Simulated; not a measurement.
**ZrGeSe in the PbFCl-type structure**

Computed with an electronic-structure code (plane waves, PAW, 500 eV cutoff): r²SCAN, scalar-relativistic, no spin polarisation, Γ-centred 8×8×4 mesh, 0.05 eV Gaussian smearing. The datasets are the program's generated set soft_2.

```
CELL_PARAMETERS angstrom
3.71616 0.00000 0.00000
0.00000 3.71616 0.00000
0.00000 0.00000 8.38443
ATOMIC_POSITIONS crystal
Zr 0.50000 0.00000 0.26065
Zr 0.00000 0.50000 0.73935
Ge 0.00000 0.00000 0.00000
Ge 0.50000 0.50000 0.00000
Se 0.50000 0.00000 0.62304
Se 0.00000 0.50000 0.37696
```

The start was a prototype's sites filled with these elements; the Crystallography Open Database holds the compound in this structure.

The cell is relaxed to zero pressure at this level.

The cell has space group P4/nmm (read at 0.01 Å). In it the stress is 0.03, 0.03, -0.01, 0.00, 0.00, 0.00 GPa and the largest force component 0.006 eV/Å. Each change below starts from this cell, without further relaxation. Stress is in GPa, positive in compression, in the order xx, yy, zz, yz, xz, xy; energies are counted from the cell above and are free energies with the smearing's entropy, which match forces and stress in a metal.

Q: What happens when atom 6 (Se) is moved by 0.08 Å along x?

A: The energy changes by 23.2 meV per cell, and the force on it along the shift is -0.581 eV/Å (−F/u = 7.26 eV/Å²). Stress: 0.10, 0.19, 0.06, 0.00, -0.21, 0.00.
| atom | Fx (eV/Å) | Fy | Fz |
| --- | --- | --- | --- |
| Zr1 | 0.398 | 0.000 | -0.024 |
| Zr2 | 0.007 | 0.000 | 0.002 |
| Ge3 | -0.004 | 0.000 | -0.001 |
| Ge4 | 0.023 | 0.000 | -0.004 |
| Se5 | 0.158 | 0.000 | 0.002 |
| Se6 | -0.581 | 0.000 | 0.026 |

Q: What stress follows from an engineering strain of 3 % in yz, atoms carried along?

A: 0.09, 0.18, 0.15, -2.56, 0.00, 0.00 GPa; the energy changes by 27.8 meV per cell.
```tsv
atom	Fx (eV/Å)	Fy	Fz
Zr1	0.000	-0.074	0.026
Zr2	0.000	0.074	-0.026
Ge3	0.000	-0.077	0.014
Ge4	0.000	0.077	-0.014
Se5	0.000	0.056	-0.007
Se6	0.000	-0.056	0.007
```
The change of the stress over the strain gives a clamped-atom stiffness of about 85 GPa for this component.
In a harmonic crystal the energy would rise by V(½Cε² − σ₀ε), with σ₀ the stress of the unstrained cell, = 27.8 meV, which matches.

Q: All atoms and the cell are disturbed at random:
```xyz
6
Lattice="3.6606 -0.0347 -0.0216 -0.0347 3.7289 0.0427 -0.0486 0.0963 8.3682" Properties=species:S:1:pos:R:3 pbc="T T T"
Zr    1.7927   -0.0772    2.2556
Zr   -0.1266    2.0199    6.1704
Ge   -0.0156   -0.0515   -0.1286
Ge    1.9047    1.8251    0.0714
Se    1.8286    0.1164    5.1978
Se   -0.0423    1.9011    3.2015
```
Give the energy change, the stress and the forces.

A: 333.9 meV per cell; stress 4.39, 2.41, -0.02, -1.05, 0.47, 2.34 GPa.
| atom | Fx (eV/Å) | Fy | Fz |
| --- | --- | --- | --- |
| Zr1 | 0.215 | 0.682 | -1.185 |
| Zr2 | 0.886 | -0.411 | 0.264 |
| Ge3 | 0.498 | 0.566 | 1.168 |
| Ge4 | -0.838 | -0.281 | -0.220 |
| Se5 | -0.708 | -0.170 | -0.151 |
| Se6 | -0.053 | -0.385 | 0.124 |

Time and hardware: 4 timed runs behind this (r2SCAN single point; inputs of 6 atoms) needed 16 to 42 s of wall time each, on 4 threads of Arm Neoverse V2. Launch command: `dft run input.yaml --threads 4 --pin off --max-ram 7168MiB --backend cpu --events-out ev --progress --plain --runs-dir out`. The hosts were shared with other jobs. The program was a development build.
